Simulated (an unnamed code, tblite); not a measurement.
# AsP with GFN2-xTB from a Python script

These are simulated results from tblite 0.8.0, not measurements. The cell was built from a prototype and was relaxed with r2SCAN in plane waves (unnamed code). It may be hypothetical. It is a single sheet, repeated along a and b, with vacuum along c. All runs are without spin polarisation.

In-plane lattice: a = 4.702 Å, b = 3.472 Å, γ = 90.0°; thickness between the outer nuclei 2.34 Å. P has 1 P at 2.22 Å and 2 As at 2.35 Å; As has 2 P at 2.35 Å and 1 As at 2.50 Å.

tblite solves periodic systems at the zone centre alone, so the script builds a cluster of 2×3×1 conventional cells (24 atoms), which folds in a coarse mesh of k points.

The script, run.py:

```python
import json
from ase import Atoms
from ase.build import make_supercell
from ase.units import Bohr, GPa, Hartree
from tblite.interface import Calculator

atoms = Atoms(['P', 'As', 'As', 'P'],
              cell=[[4.70226236, 0.0, 0.0], [0.0, 3.47161018, 0.0], [0.0, 0.0, 28.0432856]],
              scaled_positions=[[0.069790487, 0.0, 0.376482898], [0.405004436, 0.5, 0.380452661], [0.594995564, 0.5, 0.297071373], [0.930209513, 0.0, 0.301041137]],
              pbc=True)
cluster = make_supercell(atoms, [[2, 0, 0], [0, 3, 0], [0, 0, 1]])
calc = Calculator('GFN2-xTB', cluster.numbers, cluster.positions / Bohr, lattice=cluster.cell[:] / Bohr, periodic=cluster.pbc)
calc.set('temperature', 0.02 / Hartree)
calc.set('max-iter', 150)
res = calc.singlepoint()
levels = res.get('orbital-energies') * Hartree
nv = round(res.get('orbital-occupations').sum() / 2)
cells = len(cluster) // len(atoms)
out = {'energy_per_cell': res.get('energy') * Hartree / cells, 'homo': levels[nv - 1], 'lumo': levels[nv],
       'stress': (-res.get('virial') * Hartree / cluster.get_volume() / GPa).tolist(), 'charges': res.get('charges')[:len(atoms)].tolist(), 'electrons': 2 * nv / cells}
json.dump(out, open('results.json', 'w'))
for key, value in out.items():
    print(key, value)
```

Command: `python run.py`.

What it printed:

```
------------------------------------------------------------
  cycle        total energy    energy error   density error
------------------------------------------------------------
      1     -59.15240052838  -5.9254671E+01   3.8080213E-01
      2     -59.17642550766  -2.4024979E-02   2.2865417E-01
      3     -59.18037660991  -3.9511023E-03   7.0450478E-02
      4     -59.19122291845  -1.0846309E-02   4.6600375E-02
      5     -59.19482701542  -3.6040970E-03   1.7535780E-02
      6     -59.19492529854  -9.8283122E-05   1.2573753E-02
      7     -59.19505325718  -1.2795864E-04   4.4709959E-03
      8     -59.19506355465  -1.0297473E-05   1.8323006E-03
      9     -59.19506397109  -4.1644033E-07   6.0263062E-04
     10     -59.19506602625  -2.0551559E-06   1.7043086E-04
     11     -59.19506582924   1.9701314E-07   1.6303991E-04
     12     -59.19506605362  -2.2438264E-07   5.1919340E-05
     13     -59.19506606601  -1.2392618E-08   3.2317403E-05
     14     -59.19506607141  -5.3996700E-09   1.3952713E-05
------------------------------------------------------------

energy_per_cell -268.46329893451417
homo -10.04638417330445
lumo -8.236141784943802
stress [[-0.0909680360111613, 1.007298173893284e-13, -0.056218511715043946], [1.007903987884978e-13, 0.16915269603412192, -2.0071799971703845e-13], [-0.056218511715043856, -2.007241301724543e-13, -0.06020479749984166]]
charges [-0.15644166529945902, 0.1564475729261425, 0.1564360772330996, -0.1564394189093166]
electrons 20.0
```

The cycle table is in hartree for the whole cluster, and the lines after it are in eV (the energy for one cell). The printed stress is in GPa and positive in compression, and the pressure is its mean diagonal, here averaged over the vacuum too.

GFN2-xTB gives a gap of 1.81 eV. On the same cell, plane-wave PBE (unnamed code, 6×8×1 k points and the special points) gives a gap of 0.96 eV and r2SCAN a gap of 1.15 eV; on shared hosts these took about 18 and 55 core-seconds on the 4-atom cell. Semilocal gaps usually lie below measured ones. xTB was fitted to molecules, so gaps, charges and pressures of solids can be far off, and the gap also depends on the size of the cluster.

xTB was fitted mostly to molecules, and a small cluster samples few k points, so gaps, pressures and kinks along a curve can be far from a solid's.

Spin-orbit coupling is left out.
